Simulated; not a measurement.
Li3In2: start and end of a relaxation

A trial structure of Li3In2 was built thus: random cell by space group and Wyckoff sites (Pm-3m, No. 221). Its size is a rough estimate.

start.xyz

```xyz
5
Lattice="4.6817 0.0000 0.0000 0.0000 4.6817 0.0000 0.0000 0.0000 4.6817" Properties=species:S:1:pos:R:3 pbc="T T T"
Li    2.3408    0.0000    0.0000
Li    0.0000    2.3408    0.0000
Li    0.0000    0.0000    2.3408
In    0.0000    0.0000    0.0000
In    2.3408    2.3408    2.3408
```

All numbers below come from DFT PBE, scalar-relativistic, plane waves, PAW. Cutoff 420 eV, Gaussian smearing, Γ-centred meshes. Cell and atoms relax first on a coarse mesh and then on a finer one. In between, the cell is made exact in the group found at 0.06 Å. In metals the finer mesh still leaves noise of several meV/atom or more. The steps can't lower the symmetry of their start. No spin polarisation.

end.xyz

```xyz
5
Lattice="5.1237 0.0000 0.0000 0.0000 5.1237 0.0000 0.0000 0.0000 5.1237" Properties=species:S:1:pos:R:3 pbc="T T T"
Li    2.5618    0.0000    0.0000
Li    0.0000    2.5618    0.0000
Li    0.0000    0.0000    2.5618
In    0.0000    0.0000    0.0000
In    2.5618    2.5618    2.5618
```

The symmetry stays Pm-3m (No. 221). The volume per atom grows by 31.1 %, from 20.5 to 26.9 Å³. The shortest distance goes from 2.34 Å (Li–In) to 2.56 Å (Li–In). The energy falls by about 0.12 eV/atom (the start's value is from the coarse mesh).

- Volume per atom: 26.90 Å³
- Density: 3.09 g/cm³
- Energy over the elements: +0.16 eV/atom
- Gap on the 8×8×8 mesh of the 5-atom cell: 0 eV (a metal)

Formation energies are uncorrected and refer to the elements' standard structures at the same level. It can't be a ground state, since the elements alone are lower.

The last run used Gaussian smearing of 0.10 eV. A structure relaxed within its symmetry needn't be a true minimum. In all, the 3 runs took 27 s on 1 thread of Arm Neoverse V2, on a shared host.
